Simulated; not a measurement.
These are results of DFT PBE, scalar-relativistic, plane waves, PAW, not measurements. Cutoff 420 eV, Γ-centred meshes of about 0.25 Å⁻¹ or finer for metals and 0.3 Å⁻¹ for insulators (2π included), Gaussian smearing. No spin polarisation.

Relaxed structures of SiSn7, with energies over the first row. Coordination counts Sn atoms around Si (those within 1.25 times the shortest such distance or 1.15 times the sum of covalent radii, 1.27 where that leaves under three; a plus sign parts nearer from farther groups; the shortest distance is added where it exceeds 1.18 times the sum of covalent radii).

| # | form | sites | V (Å³/atom) | coordination | ΔE (meV/atom) |
| --- | --- | --- | --- | --- | --- |
| 1 | P-43m | Si 1a; Sn 4e, 3c | 34.4 | Si 4 | 0 |
| 2 | P6/mmm | Si 1a; Sn 3g, 1b, 3f | 26.9 | Si 8 from 3.0 Å | 96 |
| 3 | Im-3m | Si 2a; Sn 6b, 8c | 26.1 | Si 8+6 from 3.2 Å | 145 |
| 4 | Pm-3m | Si 1a; Sn 3c, 3d, 1b | 27.9 | Si 6 from 3.0 Å | 145 |

A further structure, relaxed alike:

```
Si Sn
1.0
     6.72047    0.00000    0.00000
    -3.36024    5.82010    0.00000
     0.00000    0.00000    5.38996
Si Sn
1 7
Direct
  0.00000 0.00000 0.00000
  0.00413 0.50206 0.00000
  0.49794 0.50206 0.00000
  0.49794 0.99587 0.00000
  0.15813 0.31627 0.50000
  0.15813 0.84187 0.50000
  0.68373 0.84187 0.50000
  0.66667 0.33333 0.50000
```

Problem. Where does it fall in the ranking, and at what energy?

Solution. It falls between rows 2 and 3, 128 meV/atom above row 1, with space group P-6m2 (No. 187) and 26.4 Å³/atom. Counting Sn atoms around Si, this cell has Si 12 from 3.3 Å and row 1 has Si 4. Si is surrounded by 12 Sn at 3.26–3.36 Å; around Sn on a site of symmetry mm2 lie 10 Sn at 3.32–3.40 Å and 2 Si at 3.36 Å; around Sn on a second site of symmetry mm2 lie 10 Sn at 3.19–3.53 Å and 2 Si at 3.26 Å; Sn on a site of symmetry -6m2 is surrounded by 12 Sn at 3.33–3.36 Å.

Even the lowest cell shown lies +0.06 eV/atom against the elements' standard structures at this level. For metals, differences of a few meV/atom aren't resolved. With atoms moved at random, row 1 came back. Row 2, row 3, row 4 and the further cell had no clear such test and can be saddle points. Some types were kept out of the candidates beforehand, so the set may lack a known form.

Wall time of the runs, where recorded: PBE cell relaxation (5 runs, 8 atoms), 54 s to 2.7 min each on one thread; PBE phonon run, 7.5 min on 3 threads. They ran on Intel Xeon Platinum 8259CL (Skylake/Cascade Lake). Launch command of the longest: `dft run input.yaml --threads 3 --pin off --max-ram 7680MiB --backend cpu --events-out ev --progress --plain --runs-dir out`. This isn't a like-for-like benchmark. The hosts were shared, and the program was a development build.
